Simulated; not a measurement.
input.yaml

```yaml
crystal:
  lattice:
    - [2.8311898442, 0.0, 0.0]
    - [-1.4155949221, 2.451882328, 0.0]
    - [0.0, 0.0, 4.7527001585]
  atoms:
    - { symbol: Pd, position: [0.3333333333, 0.6666666667, 0.25], spin: -0.359 }
    - { symbol: Pd, position: [0.6666666667, 0.3333333333, 0.75], spin: -0.359 }
hamiltonian:
  xc: rpbe
  pseudopotentials:
    kind: paw
    paw:
      Pd: "pseudopotentials/Pd.paw"
basis:
  ecutwfc: 420
  fft_grid_basis: typed
kpoints:
  mp_grid: { grid: [15, 15, 8], shift: [0, 0, 0] }
magnetization:
  spin_polarized: true
scf:
  occupations: { method: fermi_dirac, width: 0.05 }
  lower_state_search: "off"
output:
  stress: true
```

Terminal output

```
Engine: dft, x86_64-unknown-linux-gnu
Pseudopotentials: kind: paw
Pseudopotential: Pd, paw, valence charge 18, recommended cutoff 420 eV (normal) 
Functional definition: RPBE
  parameter kappa = 0.804
  parameter beta = 0.06672455060314922
  exchange = rpbe_x(kappa = kappa, mu = beta*pi^2/3)
  correlation = pbe_c(beta = beta)
Crystal: 2 atoms, lattice volume = 32.992 Å³
Basis set: ecut = 420 eV, 651 PW (Γ)
Bands: 23, of which v1, the nominal top of the filled ones, is band 18 counted from 1 (17 counted from 0)
Symmetry: 24 space group operations
Space group: P63/mmc (ITA 194), of the structure as read, at distance tolerance 3.2e-5 Å
Magnetic group: BNS 194.263 (UNI 1493), of the structure as read, at distance tolerance 3.2e-5 Å
k-points: 135 of 1800
Non-local potential: Pd, projectors of the file, l = 0: 2, l = 1: 2, l = 2: 2, l = 3: 1
PAW form: soft (Blöchl's): semilocal exchange-correlation on the pseudo side does not see the compensation charge
PAW frozen core: Pd, regenerated for the run's functional, and the local potential with it (the file was generated under x = pbe(κ = 0.804, μ = 0.2195149727645171), c = pbe(β = 0.06672455060314922))
PAW one-centre angular grid: Pd, 590 points (default); XC on 64 Gauss nodes
Initial density: superposition of atomic densities (chi_scale 0.1, normalization cell)
Starting moments: Σ|m| = 0.718 μB on 2 of 2 sites
Initial wavefunctions: pseudopotential atomic-orbital guess
Functional: x = rpbe, c = pbe(β = 0.06672455060314922)
SCF iter   1: F=—  HF=-13962.714011 eV  |F-HF|=—  |Δ(HF+E_count)|=         —  Δρ=7.20e-2 (↑6.76e-2 ↓7.20e-2)  dr2=6.82e0  dr2_m=7.05e-3  M=-0.615 μB ∫|m|=0.624 μB  β_m=0.30  ethr=3.10e-3  ⟨swp⟩=5.3  Hψ=26146  notcnv=0
spin=Collinear: Kerker preconditioning applied to the charge; magnetization (m = ρ↑ − ρ↓) channel mixes plain (no charge-response kernel on spin).
SCF iter   2: F=—  HF=-13961.579278 eV  |F-HF|=—  |Δ(HF+E_count)|=    1.13e0  Δρ=3.98e-2 (↑3.96e-2 ↓3.98e-2)  dr2=2.23e0  dr2_m=2.66e-3  M=-0.629 μB ∫|m|=0.648 μB  β_m=0.30  ethr=3.10e-3  ⟨swp⟩=2.4  Hψ=12438  notcnv=0  defer=85
SCF iter   3: F=—  HF=-13961.074371 eV  |F-HF|=—  |Δ(HF+E_count)|=   5.05e-1  Δρ=1.52e-2 (↑1.52e-2 ↓1.25e-2)  dr2=1.08e-1  dr2_m=1.36e-3  M=-0.649 μB ∫|m|=0.674 μB  β_m=1.00  ethr=3.10e-3  ⟨swp⟩=2.1  Hψ=10027  notcnv=0  defer=85
SCF iter   4: F=—  HF=-13961.088893 eV  |F-HF|=—  |Δ(HF+E_count)|=   1.45e-2  Δρ=2.68e-3 (↑2.68e-3 ↓2.37e-3)  dr2=3.63e-3  dr2_m=4.70e-4  M=-0.673 μB ∫|m|=0.713 μB  β_m=1.00  ethr=3.01e-4  ⟨swp⟩=2.0  Hψ=13913  notcnv=0  defer=118
SCF iter   5: F=—  HF=-13961.090790 eV  |F-HF|=—  |Δ(HF+E_count)|=   1.90e-3  Δρ=2.11e-3 (↑1.85e-3 ↓2.11e-3)  dr2=1.53e-3  dr2_m=2.02e-4  M=-0.691 μB ∫|m|=0.737 μB  β_m=1.00  ethr=1.01e-5  ⟨swp⟩=2.2  Hψ=9711  notcnv=0  defer=118
SCF iter   6: F=—  HF=-13961.092249 eV  |F-HF|=—  |Δ(HF+E_count)|=   1.46e-3  Δρ=7.22e-4 (↑7.22e-4 ↓5.17e-4)  dr2=8.43e-5  dr2_m=8.62e-5  M=-0.704 μB ∫|m|=0.753 μB  β_m=1.00  ethr=4.25e-6  ⟨swp⟩=2.0  Hψ=10417  notcnv=0  defer=118
SCF iter   7: F=—  HF=-13961.092427 eV  |F-HF|=—  |Δ(HF+E_count)|=   1.79e-4  Δρ=5.07e-4 (↑5.07e-4 ↓4.00e-4)  dr2=4.15e-5  dr2_m=4.06e-5  M=-0.713 μB ∫|m|=0.764 μB  β_m=0.30  ethr=2.34e-7  ⟨swp⟩=2.0  Hψ=7257  notcnv=0  defer=118
Mixer restart at iter 7: flushing history
spin-set hold released at iteration 7 (site moments contracting): the magnetisation degrees of freedom join the quasi-Newton model from the next iteration; the mixer history was flushed
SCF iter   8: F=—  HF=-13961.092598 eV  |F-HF|=—  |Δ(HF+E_count)|=   1.71e-4  Δρ=5.35e-4 (↑5.35e-4 ↓4.09e-4)  dr2=2.98e-5  dr2_m=5.47e-5  M=-0.717 μB ∫|m|=0.769 μB  β_m=0.65  ethr=1.15e-7  ⟨swp⟩=1.5  Hψ=7291  notcnv=0  defer=118
SCF iter   9: F=—  HF=-13961.092847 eV  |F-HF|=—  |Δ(HF+E_count)|=   2.49e-4  Δρ=4.25e-4 (↑3.64e-4 ↓4.25e-4)  dr2=3.03e-6  dr2_m=4.65e-5  M=-0.733 μB ∫|m|=0.788 μB  β_m=0.82  ethr=8.27e-8  ⟨swp⟩=2.0  Hψ=10971  notcnv=0  defer=118
SCF iter  10: F=—  HF=-13961.092877 eV  |F-HF|=—  |Δ(HF+E_count)|=   3.03e-5  Δρ=1.78e-4 (↑1.78e-4 ↓5.94e-5)  dr2=5.93e-6  dr2_m=3.77e-6  M=-0.742 μB ∫|m|=0.799 μB  β_m=0.80  ethr=8.41e-9  ⟨swp⟩=2.1  Hψ=11038  notcnv=0  defer=118
SCF iter  11: F=—  HF=-13961.092878 eV  |F-HF|=—  |Δ(HF+E_count)|=   9.15e-7  Δρ=1.70e-5 (↑1.70e-5 ↓1.06e-5)  dr2=1.22e-7  dr2_m=2.09e-8  M=-0.745 μB ∫|m|=0.803 μB  β_m=0.90  ethr=8.41e-9  ⟨swp⟩=2.0  Hψ=10323  notcnv=0  defer=118
iter 12 did not close the SCF: its close was put off for a magnetic moment that had not settled (scf_convergence_deferred on its scf_iter line)
SCF iter  12: F=-13961.092878 eV  HF=-13961.092878 eV  |F-HF|=5.25e-9  |Δ(HF+E_count)|=   1.16e-7  Δρ=7.24e-6 (↑7.24e-6 ↓4.43e-6)  dr2=3.25e-8  dr2_m=2.27e-9  M=-0.745 μB ∫|m|=0.803 μB  β_m=0.95  ethr=2.78e-10  ⟨swp⟩=3.0  Hψ=17127  notcnv=0
SCF iter  13: F=-13961.092878 eV  HF=-13961.092878 eV  |F-HF|=4.67e-10  |Δ(HF+E_count)|=   1.36e-8  Δρ=1.18e-6 (↑9.18e-7 ↓1.18e-6)  dr2=1.29e-9  dr2_m=8.28e-11  M=-0.746 μB ∫|m|=0.804 μB  ethr=9.03e-11  ⟨swp⟩=2.0  Hψ=18186  notcnv=0
SCF 1 converged in 13 iterations: F = -13961.092878 eV  dr2 = 1.29e-9
SCF converged after 13 iterations
Magnetization: -0.7455 μB (17.6272 up, 18.3728 down)
Absolute magnetization: 0.8036 μB (∫|ρ↑−ρ↓|, with the PAW one-centre terms)
Spin contamination: 0.0027 ħ² per cell (⟨S²⟩ above its minimum at these occupations)
Per-site moments (μB) at R_I (Å): [(-0.3859044296704417, 1.1678658107292357), (-0.3859044296704417, 1.1678658107292357)]
Free energy (F): -13961.092878 eV
Harris-Foulkes:  -13961.092878 eV  (|F-HF|=4.67e-10)
Internal energy: -13961.060092 eV  (E = F + TS)
E sigma→0 (E₀):  -13961.076485 eV
Entropy (-TS):   -0.032786 eV (-16.393 meV/atom)
Fermi energy:    17.151928 eV
--- Per-component energies (eV) ---
  E_band       = -355.875709
  E_kinetic    = 1024.258939
  E_local      = -3812.640814  (includes V_loc(G=0)·N_el)
  E_nonlocal   = 433.447364
  E_hartree    = 1538.915442
  E_xc         = -336.057520
  E_vxc        = -420.710249  (∫ρ·V_xc dr)
  E_paw        = -7515.987782  (= ΣΔE_a)
  E_vpaw       = -658.059887  (= ΣTr[D̂ρ^β])
  E_aug_tail   = 0.000371  (compensation charges beyond the density's cutoff)
  E_ewald      = -5292.778407
  E_core_change = -0.217683  (= ΣΔE_core)
  E_smearing   = -0.032786  (= −TS)
  E_closure    = 0.000000  (closes the sum)
  Σ components = -13961.092878   (vs F -13961.092878, Δ=0.00e0)
--- Stress (GPa, compression-positive) ---
       -4.617520       0.000000       0.000000
        0.000000      -4.617520       0.000000
        0.000000       0.000000      -5.623729
  P = ⅓ Tr σ = -4.9529 GPa (-49.529 kbar)
```

Time and hardware: the RPBE equation of state behind this (2 atoms in its input) took 5 s (wall time) on 2 threads of AMD EPYC 7R43 (Zen 3). The host was shared with other jobs. The program was a development build.
